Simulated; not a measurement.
Level of theory: DFT PBE, scalar-relativistic, plane waves, PAW. Settings: cutoff 420 eV, Γ-centred meshes spaced at most about 0.3 Å⁻¹, and about 0.25 Å⁻¹ or finer for metals (2π included), Gaussian smearing. No spin polarisation.

These are static total energies at zero pressure.

Question: Order these relaxed structures of Cu5Mo by energy, lowest first, with the energy over the lowest of them.
A.

```xyz
6
Lattice="2.6320 0.0000 0.0000 -1.3160 2.2794 0.0000 0.0000 0.0000 12.8352" Properties=species:S:1:pos:R:3 pbc="T T T"
Cu    1.3160    0.7598   10.5433
Cu    0.0000    1.5196    8.4750
Cu    0.0000    1.5196    2.2920
Cu    1.3160    0.7598    4.3602
Cu    0.0000    0.0000    6.4176
Mo    0.0000    0.0000    0.0000
```

B.

```xyz
6
Lattice="4.1700 0.0000 0.0000 -2.0850 3.6114 0.0000 0.0000 0.0000 5.1017" Properties=species:S:1:pos:R:3 pbc="T T T"
Cu    0.0000    2.4076    1.2564
Cu    0.0000    2.4076    3.8453
Cu    2.0850    1.2038    3.8453
Cu    2.0850    1.2038    1.2564
Cu    0.0000    0.0000    0.0000
Mo    0.0000    0.0000    2.5509
```

C.

```xyz
12
Lattice="2.6070 0.0000 0.0000 0.0000 2.6070 0.0000 0.0000 0.0000 22.3171" Properties=species:S:1:pos:R:3 pbc="T T T"
Cu    1.3035    0.0000   15.5837
Cu    0.0000    1.3035   13.8153
Cu    1.3035    0.0000   12.0439
Cu    1.3035    0.0000   19.1382
Cu    0.0000    1.3035   17.3527
Cu    0.0000    1.3035    3.1789
Cu    1.3035    0.0000    4.9644
Cu    0.0000    1.3035    6.7335
Cu    1.3035    0.0000    8.5018
Cu    0.0000    1.3035   10.2732
Mo    0.0000    1.3035   21.1526
Mo    1.3035    0.0000    1.1645
```

D.

```xyz
12
Lattice="2.6427 0.0000 0.0000 -1.3214 2.2887 0.0000 0.0000 0.0000 25.5045" Properties=species:S:1:pos:R:3 pbc="T T T"
Cu    0.0000    0.0000    3.5382
Cu    1.3214    0.7629    5.5965
Cu    0.0000    0.0000   21.9663
Cu    0.0000    1.5258   19.9080
Cu    0.0000    0.0000    9.6873
Cu    1.3214    0.7629   11.7302
Cu    0.0000    1.5258    7.6448
Cu    1.3214    0.7629   17.8597
Cu    0.0000    0.0000   15.8172
Cu    0.0000    1.5258   13.7743
Mo    0.0000    1.5258    1.2521
Mo    1.3214    0.7629   24.2524
```

Answer: C (0 meV/atom), D (45 meV/atom), A (65 meV/atom), B (216 meV/atom). Forms: C P4/nmm; D P-3m1; A P-3m1; B P6/mmm. Counting all near atoms (those within 1.25 times the shortest distance at each site; a slash parts the counts of unlike sites): C has Cu 12, Mo 12; D has Cu 12, Mo 12; A has Cu 12, Mo 12; B has Cu 11/14, Mo 14. All come from invented guesses. Even the lowest of the cells shown lies +0.07 eV/atom against the elements.

The k mesh leaves some 4 meV/atom of noise in the energy of each metallic cell. Cells relaxed within their symmetry can be saddle points. Some structure types and database cells were kept out of the candidates from the start, so a known form may be missing.
